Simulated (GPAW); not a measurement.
# KBr (Pm-3m): the Br K absorption edge

Aim: the near-edge shape at the Br K edge of KBr (Pm-3m), and what the core hole does to it.

Calculated with GPAW 26.7.0; X-ray absorption from dipole matrix elements to empty bands, plane-wave PAW LDA.

## (1) The starting structure

It takes space group Pm-3m (No. 221, cubic). Conventional cell: a = 4.043 Å, b = 4.043 Å, c = 4.043 Å, α = 90.00°, β = 90.00°, γ = 90.00°. Nearest to Br lie 8 K at 3.50 Å. Nearest to K lie 8 Br at 3.50 Å. Farther neighbours and most contacts between anions are not listed.

Structure file:

```cif
data_structure
_symmetry_space_group_name_H-M 'P 1'
_symmetry_Int_Tables_number 1
_cell_length_a 4.0435
_cell_length_b 4.0435
_cell_length_c 4.0435
_cell_angle_alpha 90.000
_cell_angle_beta 90.000
_cell_angle_gamma 90.000
_cell_volume 66.11
loop_
_atom_site_label
_atom_site_type_symbol
_atom_site_fract_x
_atom_site_fract_y
_atom_site_fract_z
_atom_site_occupancy
Br1 Br 0.50000 0.50000 0.50000 1
K2 K 0.00000 0.00000 0.00000 1
```

## (2) Ground state of the crystal

The ground state comes first: it tells whether the system has a gap, which decides how the excited electron is treated.

The input, scf.py:

```python
import numpy as np
from ase import Atoms
from ase.parallel import parprint, paropen
from gpaw import GPAW, PW, FermiDirac, Mixer, MixerDif, setup_paths
from gpaw.test import gen
setup_paths.insert(0, '.')
gen('Br', name='nch1s', xcname='LDA', corehole=(1, 0, 0), write_xml=True)
from gpaw.mpi import world
world.barrier()

atoms = Atoms('BrK',
    cell=[[4.043499, 0, 0],
     [0, 4.043499, 0],
     [0, 0, 4.043499]],
    scaled_positions=[[0.5, 0.5, 0.5],
     [0, 0, 0]],
    pbc=True)
atoms.calc = calc = GPAW(legacy_gpaw=True, mode=PW(430, force_complex_dtype=True), xc='LDA', setups={0: 'nch1s'},
    kpts={'size': (6, 6, 6), 'gamma': True}, occupations=FermiDirac(0.05),
    charge=0, mixer=Mixer(0.1, 5, 50), maxiter=150,
    convergence={'density': 0.0001, 'eigenstates': 1e-6}, txt='scf.txt')
energy = atoms.get_potential_energy() + calc.get_reference_energy()
ef = calc.get_fermi_level()
out = dict(energy=energy, fermi=ef, forces=atoms.get_forces().tolist())
parprint(f'all-electron energy {energy:.4f} eV, Fermi level {ef:.4f} eV')
ev = np.array([[calc.get_eigenvalues(k, s) for k in range(len(calc.get_ibz_k_points()))] for s in range(calc.get_number_of_spins())])
out['homo'], out['lumo'], out['counts'] = ev[ev < ef].max(), ev[ev > ef].min(), sorted(set((ev < ef).sum((0, 2)).tolist()))
out['filled'] = (ev[:, 0] < ef).sum(1).tolist()
import json
with paropen('out.json', 'w') as f:
    json.dump(out, f)
```

The run is started by

```sh
> OMP_NUM_THREADS=1 mpirun -n 4 gpaw python scf.py
```

Numbers of over 12 decimals in the logs are rounded to 6 here.

What it wrote:

```text
Input parameters:
  convergence: {density: 0.0001,
                eigenstates: 1e-06}
  kpts: {gamma: True,
         size: (6, 6, 6)}
  maxiter: 150
  mixer: {backend: pulay,
          beta: 0.1,
          method: separate,
          nmaxold: 5,
          weight: 50}
  mode: {ecut: 430.0,
         force_complex_dtype: True,
         name: pw}
  occupations: {fixmagmom: False,
                name: fermi-dirac,
                width: 0.05}
  setups: {0: nch1s}

Initialize ...

[... PAW data sets ...]

Reference energy: -87153.214366  # eV

Spin-paired calculation

[... convergence settings ...]
Symmetries present (total): 48
  [... symmetry matrices ...]

216 k-points: 6 x 6 x 6 Monkhorst-Pack grid + [1/12,1/12,1/12]
20 k-points in the irreducible part of the Brillouin zone
       k-points in crystal coordinates                weights
   0:     0.00000000    0.00000000    0.00000000          1/216
   1:     0.16666667    0.00000000    0.00000000          6/216
   2:     0.16666667    0.16666667    0.00000000         12/216
   3:     0.16666667    0.16666667    0.16666667          8/216
   4:     0.33333333    0.00000000    0.00000000          6/216
   5:     0.33333333    0.16666667    0.00000000         24/216
   6:     0.33333333    0.16666667    0.16666667         24/216
   7:     0.33333333    0.33333333    0.00000000         12/216
   8:     0.33333333    0.33333333    0.16666667         24/216
   9:     0.33333333    0.33333333    0.33333333          8/216
          ...
  19:     0.50000000    0.50000000    0.50000000          1/216

Wave functions: Plane wave expansion
  Cutoff energy: 430.000 eV
  Number of coefficients (min, max): 1322, 1357
  Pulay-stress correction: 0.000000 eV/Ang^3 (de/decut=0.000000)
  Using FFTW library
  Wavefunction extrapolation:
    Improved wavefunction reuse through dual PAW basis

Occupation numbers: Fermi-Dirac:
  width: 0.0500  # eV

Eigensolver
   Davidson(niter=2)

Densities:
  Coarse grid: 20*20*20 grid
  Fine grid: 40*40*40 grid
  Total Charge: 0.000000

Density mixing:
  Method: separate
  Backend: pulay
  Linear mixing parameter: 0.1
  old densities: 5
  Width of damping distribution: 1.1
  Damping of long wavelength oscillations: 50

[... Hamiltonian set-up ...]
Number of atoms: 2
Number of atomic orbitals: 9
Number of bands in calculation: 9
Number of valence electrons: 16
Bands to converge: occupied

... initialized

Initializing position-dependent things.

Density initialized from atomic densities
Creating initial wave functions:
  9 bands from LCAO basis set

Positions:
   0 Br     2.021749    2.021749    2.021749    ( 0.0000,  0.0000,  0.0000)
   1 K      0.000000    0.000000    0.000000    ( 0.0000,  0.0000,  0.0000)

Unit cell:
           periodic     x           y           z      points  spacing
  1. axis:    yes    4.043499    0.000000    0.000000    20     0.2022
  2. axis:    yes    0.000000    4.043499    0.000000    20     0.2022
  3. axis:    yes    0.000000    0.000000    4.043499    20     0.2022

  Lengths:   4.043499   4.043499   4.043499
  Angles:   90.000000  90.000000  90.000000

Effective grid spacing dv^(1/3) = 0.2022

iter:   1    -7.048676
iter:   2    -6.985605   -1.90  -1.36
iter:   3    -6.870317   -1.79  -1.43
iter:   4    -6.858602   -2.07  -1.61
iter:   5    -6.854610   -3.23  -1.78
iter:   6    -6.854976c  -3.52  -2.52
iter:   7    -6.854149c  -3.77  -2.69
iter:   8    -6.854267c  -4.47  -3.15
iter:   9    -6.854141c  -4.54  -3.00
iter:  10    -6.854127c  -6.09c -3.52
iter:  11    -6.854127c  -7.17c -4.47c

Converged after 11 iterations.

Dipole moment: (0.000000, 0.000000, -0.000000) |e|*Ang

Energy contributions relative to reference atoms: (reference = -87153.214366)

Kinetic:         +0.595491
Potential:       -0.497244
External:        +0.000000
XC:              -6.292474
Entropy (-ST):   -0.000000
Local:           -0.659900
SIC:             +0.000000
--------------------------
Free energy:     -6.854127
Extrapolated:    -6.854127

Showing only first 2 kpts
 Kpt  Band  Eigenvalues  Occupancy
  0     6      0.36239    2.00000
  0     7      0.36239    2.00000
  0     8      4.11003    0.00000

  1     6      0.36924    2.00000
  1     7      0.36924    2.00000
  1     8      4.75164    0.00000

Fermi level: 2.01069

Gap: 3.479 eV
Transition (v -> c):
  (s=0, k=16, n=7, [0.50, 0.50, 0.00]) -> (s=0, k=0, n=8, [0.00, 0.00, 0.00])
Direct/indirect transitions are different
Direct gap: 3.748 eV
Transition at: (s=0, k=0, n=7, [0.00, 0.00, 0.00])

Forces in eV/Ang:
  0 Br   -0.00000    0.00000    0.00000
  1 K     0.00000    0.00000    0.00000
Scalar-relativistic atomic LDA calculation for Br (Bromine, Z=35)
Core hole in 1s state (1s occupation: 2.0)
600 radial gridpoints.
|------------------------------------------------|
|------------------------------------------------|
[... the atom generator's iteration count ...]

Energy contributions:
-------------------------
Kinetic:    +2656.436810
XC:           -88.730960
Potential:  -5170.018878
-------------------------
Total:      -2602.313029

state      eigenvalue         ekin         rmax
-----------------------------------------------
1s^2.0 :  -488.260261   622.796606        0.028
2s^2.0 :   -63.564349   121.903013        0.160
2p^6.0 :   -56.150402   118.652045        0.127
3s^2.0 :    -8.711896    29.180009        0.485
3p^6.0 :    -6.365813    26.544782        0.481
3d^10.0:    -2.462203    21.474651        0.430
4s^2.0 :    -0.746223     4.366901        1.412
4p^5.0 :    -0.294109     2.803255        1.660
-----------------------------------------------
(units: Bohr and Hartree)

Generating PAW setup
Kinetic energy of the core from tauc = 2668.393520
Cutoffs:
rc(s)=2.100
rc(p)=2.100
rc(d)=2.100
rc(vbar)=1.890
rc(comp)=2.100
rc(nct)=2.100

Kinetic energy of the core states: 2633.686733
Charge: 0.0
Core electrons: 28.0
Valence electrons: 7.0
Pseudo-core charge: 0.342802
Shape function alpha=2.268
Pseudo-electron charge 7.950439
state    eigenvalue         norm
--------------------------------
4s(2) :    -0.746223     1.280310
*s    :     0.253777
4p(5) :    -0.294109     1.009404
*p    :     0.705891
*d    :     0.000000
--------------------------------

Diagonalizing with gridspacing h=0.050

state   all-electron     PAW
-------------------------------
4s:      -0.746223    -0.746605
4p:      -0.294109    -0.294500
*d:                    0.043415
*f:                    0.075014
-------------------------------
all-electron energy -87160.0685 eV, Fermi level 2.0107 eV
```

The job ended after 3.9 s (4 MPI ranks of AMD EPYC 9R14 (Zen 4), shared host; peak memory 0.16 GiB).

The mesh shows a gap of 3.48 eV, so the hole is first treated in a charged cell, without the excited electron.

## (3) Spectrum without a core hole, Br atom 1

Without a hole the spectrum is the empty density of states of the right symmetry on the absorber, weighted by matrix elements. It needs only the small cell and serves as the baseline. The data set with a hole of occupation 0 only carries the core orbital.

The absorber has 8 K at 3.50 Å (cubic, site symmetry m-3m).

The input, xas.py:

```python
import numpy as np
from ase import Atoms
from ase.parallel import parprint, paropen
from gpaw import GPAW, PW, FermiDirac, Mixer, MixerDif, setup_paths
from gpaw.test import gen
setup_paths.insert(0, '.')
gen('Br', name='nch1s', xcname='LDA', corehole=(1, 0, 0), write_xml=True)
from gpaw.mpi import world
world.barrier()

atoms = Atoms('BrK',
    cell=[[4.043499, 0, 0],
     [0, 4.043499, 0],
     [0, 0, 4.043499]],
    scaled_positions=[[0.5, 0.5, 0.5],
     [0, 0, 0]],
    pbc=True)
atoms.calc = calc = GPAW(legacy_gpaw=True, mode=PW(430, force_complex_dtype=True), xc='LDA', setups={0: 'nch1s'},
    kpts={'size': (6, 6, 6), 'gamma': True}, occupations=FermiDirac(0.02),
    charge=0, mixer=Mixer(0.1, 5, 50), maxiter=150,
    convergence={'density': 0.0001, 'eigenstates': 1e-6}, txt='scf.txt')
energy = atoms.get_potential_energy() + calc.get_reference_energy()
ef = calc.get_fermi_level()
out = dict(energy=energy, fermi=ef, forces=atoms.get_forces().tolist())
parprint(f'all-electron energy {energy:.4f} eV, Fermi level {ef:.4f} eV')
ev = np.array([[calc.get_eigenvalues(k, s) for k in range(len(calc.get_ibz_k_points()))] for s in range(calc.get_number_of_spins())])
out['homo'], out['lumo'], out['counts'] = ev[ev < ef].max(), ev[ev > ef].min(), sorted(set((ev < ef).sum((0, 2)).tolist()))
out['filled'] = (ev[:, 0] < ef).sum(1).tolist()

from ase.units import Ha
from gpaw.xas import dipole_matrix_elements
nb = int(calc.get_number_of_electrons() / 2) + 43
top, nb = nb, nb + 8 + nb // 12
nscf = calc.fixed_density(kpts={'size': (5, 5, 5), 'gamma': True}, nbands=nb,
    convergence={'bands': top, 'eigenstates': 5e-3}, maxiter=60, txt='nscf.txt')
cell = atoms.cell.array
ops = [cell.T @ U.T @ np.linalg.inv(cell.T) for U in nscf.wfs.kd.symmetry.op_scc]
filled = [8]  # bands filled in the ground state, by spin
E = np.arange(-25, 34, 0.1)
fwhm = np.interp(E, [4, 25], [2.52, 3.5])
Y, X, zero, highest = 0, 0, 1e9, 1e9
for spin in range(nscf.get_number_of_spins()):
    wfs = nscf.wfs
    mine = wfs.bd.get_slice()  # this rank's bands
    A = dipole_matrix_elements(wfs.setups[0])
    eps = np.zeros((wfs.kd.nibzkpts, nb))
    d = np.zeros((3, A.shape[1], wfs.kd.nibzkpts, nb), complex)
    for kpt in wfs.kpt_u:
        if kpt.s == spin and 0 in kpt.P_ani:
            eps[kpt.k, mine] = kpt.eps_n * Ha
            d[:, :, kpt.k, mine] = (kpt.weight * wfs.nspins / 2) ** 0.5 * np.inner(A, kpt.P_ani[0])
    world.sum(eps)
    world.sum(d)
    T = np.einsum('amkn,bmkn->abkn', d, d.conj()).real
    T = sum(np.einsum('ai,ijkn,bj->abkn', R, T, R) for R in ops) / len(ops)
    empty = np.ones_like(eps, bool) & (np.arange(nb) >= filled[spin])
    zero, highest = min(zero, eps[empty].min()), min(highest, eps[:, top - 1].min())
    lines = [(eps, T, empty)] if spin == 0 else lines + [(eps, T, empty)]
for eps, T, empty in lines:
    f = np.einsum('aakn->akn', T).reshape(3, -1)
    x = eps.ravel() - zero
    w = np.interp(x, E, fwhm) / 2.35482
    g = np.exp(-0.5 * ((E[:, None] - x) / w) ** 2) / (w * (2 * np.pi) ** 0.5)
    Y = Y + (f * empty.ravel()) @ g.T
    X = X + (f * ~empty.ravel()) @ g.T
out.update(E=E.round(2).tolist(), xas=Y.tolist(), xes=X.tolist(), zero=zero, valid=highest - zero, nk=len(eps), nb=nb)
for i in range(0, len(E), 10):
    parprint(f'{E[i]:7.2f}', *(f'{v:10.3e}' for v in Y[:, i]))
import json
with paropen('out.json', 'w') as f:
    json.dump(out, f)
```

The run is started by

```sh
> OMP_NUM_THREADS=1 mpirun -n 4 gpaw python xas.py
```

What it wrote:

```text
Input parameters:
  convergence: {density: 0.0001,
                eigenstates: 1e-06}
  kpts: {gamma: True,
         size: (6, 6, 6)}
  maxiter: 150
  mixer: {backend: pulay,
          beta: 0.1,
          method: separate,
          nmaxold: 5,
          weight: 50}
  mode: {ecut: 430.0,
         force_complex_dtype: True,
         name: pw}
  occupations: {fixmagmom: False,
                name: fermi-dirac,
[...]
*p    :     0.705891
*d    :     0.000000
--------------------------------

Diagonalizing with gridspacing h=0.050

state   all-electron     PAW
-------------------------------
4s:      -0.746223    -0.746605
4p:      -0.294109    -0.294500
*d:                    0.043415
*f:                    0.075014
-------------------------------
all-electron energy -87160.0685 eV, Fermi level 2.0107 eV
[...]
32.00  7.001e-08  7.001e-08  7.001e-08
  33.00  8.708e-08  8.708e-08  8.708e-08
[key lines of the parts left out:]
Converged after 11 iterations.
Dipole moment: (0.000000, -0.000000, 0.000000) |e|*Ang
Free energy:     -6.854127
Fermi level: 2.01069
```

Elapsed: 5 s, on 4 MPI ranks; peak memory 0.17 GiB; 19 s of CPU time.

The Br K spectrum, Br atom 1, no core hole (energy from the lowest empty level; intensity scaled to a mean of 1 over the first 20 eV):

```tsv
E (eV)	intensity
-2.0	0.00
-1.0	0.01
0.0	0.07
1.0	0.27
2.0	0.62
3.0	1.03
4.0	1.51
5.0	2.01
6.0	1.86
7.0	1.17
8.0	0.83
9.0	0.73
10.0	0.61
11.0	0.49
12.0	0.45
13.0	0.58
14.0	0.88
15.0	1.13
16.0	1.21
17.0	1.26
18.0	1.31
19.0	1.31
20.0	1.23
21.0	1.08
22.0	0.91
23.0	0.84
24.0	0.81
25.0	0.75
26.0	0.75
27.0	0.88
28.0	1.02
29.0	1.01
30.0	0.87
31.0	0.78
32.0	0.85
```

Main maxima below 30 eV (height): 5.4 eV (2.06), 18.4 eV (1.32) and 28.4 eV (1.03). A K edge sees empty p states on the absorber.

The same matrix elements for filled bands give the Br K emission of Br atom 1 (ground-state approximation; energy from the lowest empty level, largest value 1):

```tsv
E (eV)	emission
-24.00	0.00
-23.25	0.00
-22.50	0.00
-21.75	0.00
-21.00	0.00
-20.25	0.00
-19.50	0.00
-18.75	0.00
-18.00	0.00
-17.25	0.00
-16.50	0.00
-15.75	0.00
-15.00	0.00
-14.25	0.00
-13.50	0.00
-12.75	0.00
-12.00	0.00
-11.25	0.00
-10.50	0.00
-9.75	0.00
-9.00	0.00
-8.25	0.00
-7.50	0.03
-6.75	0.13
-6.00	0.39
-5.25	0.76
-4.50	0.99
-3.75	0.88
-3.00	0.53
-2.25	0.21
-1.50	0.06
-0.75	0.01
0.00	0.00
0.75	0.00
1.50	0.00
2.25	0.00
3.00	0.00
```

Emission maxima: -4.4 eV (1.00).

## (4) Supercell without a hole, the energy reference

The photon energy needs a difference of total energies, so the cell and mesh of the coming hole run are first run without a hole.

scf.py: that of step 2 with these lines changed.

```diff
@@ -10,11 +10,13 @@
 
-atoms = Atoms('BrK',
-    cell=[[4.043499, 0, 0],
-     [0, 4.043499, 0],
-     [0, 0, 4.043499]],
-    scaled_positions=[[0.5, 0.5, 0.5],
-     [0, 0, 0]],
+atoms = Atoms('Br2K2',
+    cell=[[4.043499, 0, 4.043499],
+     [0, 4.043499, 4.043499],
+     [-4.043499, 0, 4.043499]],
+    scaled_positions=[[0.25, 0.5, 0.75],
+     [0.75, 0.5, 0.25],
+     [0, 0, 0],
+     [0.5, 0, 0.5]],
     pbc=True)
 atoms.calc = calc = GPAW(legacy_gpaw=True, mode=PW(430, force_complex_dtype=True), xc='LDA', setups={0: 'nch1s'},
-    kpts={'size': (6, 6, 6), 'gamma': True}, occupations=FermiDirac(0.05),
+    kpts={'size': (5, 5, 5), 'gamma': True}, occupations=FermiDirac(0.02),
     charge=0, mixer=Mixer(0.1, 5, 50), maxiter=150,
```

The run is started by

```sh
> OMP_NUM_THREADS=1 mpirun -n 4 gpaw python scf.py
```

What it wrote:

```text
Input parameters:
  convergence: {density: 0.0001,
                eigenstates: 1e-06}
  kpts: {gamma: True,
         size: (5, 5, 5)}
  maxiter: 150
  mixer: {backend: pulay,
          beta: 0.1,
          method: separate,
          nmaxold: 5,
          weight: 50}
  mode: {ecut: 430.0,
         force_complex_dtype: True,
         name: pw}
  occupations: {fixmagmom: False,
                name: fermi-dirac,
[...]
4s(2) :    -0.746223     1.280310
*s    :     0.253777
4p(5) :    -0.294109     1.009404
*p    :     0.705891
*d    :     0.000000
--------------------------------

Diagonalizing with gridspacing h=0.050

state   all-electron     PAW
-------------------------------
4s:      -0.746223    -0.746605
4p:      -0.294109    -0.294500
*d:                    0.043415
*f:                    0.075014
-------------------------------
all-electron energy -174320.1375 eV, Fermi level 1.9912 eV
[key lines of the parts left out:]
Converged after 11 iterations.
Dipole moment: (-0.000000, -0.000000, 0.000000) |e|*Ang
Free energy:    -13.708715
Fermi level: 1.99118
```

Elapsed: 4.7 s, on 4 MPI ranks; peak memory 0.17 GiB; 18 s of CPU time.

Reference energy: -174320.138 eV with the cores included.

(Part 1 of 3 ends here.)

[Banner, clock and machine lines of the logs are left out without a mark of their own.]

[Logs are printed without paths, hosts, clocks, repeated set-up lines and the standing remarks that a program may print on its own settings, such as how far it seeks lower states.]

[Hosts, paths, dates, database ids (printed as entryN), source tags and the programs' standing remarks are cut or masked in the printed files.]

[Lists of maxima count a maximum above −3 eV only where it reaches 4 % of the highest in the window and stands out from its surroundings by 2 % of it (1.5 % where it reaches 55 %); shoulders and weaker maxima are passed over, and of the rest the first, up to two pre-edge ones and the few strongest are named.]
